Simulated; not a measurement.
**Rh, hcp: geometry optimisation**

Level of theory: DFT, PBE, plane waves (420 eV) with PAW, scalar-relativistic.

k-point mesh 13×13×7, Fermi-Dirac smearing 0.05 eV, starting moments 1.00 ×2 μB. Cell and atoms relax.

Starting structure:

```yaml
crystal:
  lattice:
    - [2.6891940459, 0.0, 0.0]
    - [-1.3445970229, 2.3289103594, 0.0]
    - [0.0, 0.0, 4.3914538769]
  atoms:
    - { symbol: Rh, position: [0.3333333333, 0.6666666667, 0.25], spin: 1.0 }
    - { symbol: Rh, position: [0.6666666667, 0.3333333333, 0.75], spin: 1.0 }
hamiltonian:
  xc: pbe
  pseudopotentials:
    kind: paw
    paw:
      Rh: "pseudopotentials/Rh.paw"
basis:
  ecutwfc: 420
  fft_grid_basis: typed
kpoints:
  mp_grid: { grid: [13, 13, 7], shift: [0, 0, 0] }
magnetization:
  spin_polarized: true
scf:
  occupations: { method: fermi_dirac, width: 0.05 }
relax:
  max_steps: 60
  f_tol: 0.01
  cell: {}
```

Question: What cell does the relaxation end in?

Answer: P6_3/mmc with a = 2.723 Å, c = 4.394 Å (c/a = 1.614); 14.10 Å³ per atom against 13.75 at the start (2.6 %).

Question: How much energy does the relaxation gain?

Answer: 8.3 meV per atom.

Question: Which magnetic state does it end in?

Answer: non-magnetic.

Cost: a run of the PBE relaxation behind this (2 atoms in its input) needed 9.4 s on 2 threads of Intel Xeon 6975P-C (Granite Rapids), with a peak memory of 0.4 GiB. Launch command: `dft run input.yaml --threads 2 --pin off --max-ram 6144MiB --backend cpu --events-out ev --progress --plain --runs-dir out`. The host was shared, so the time is rough. The program was a development build.
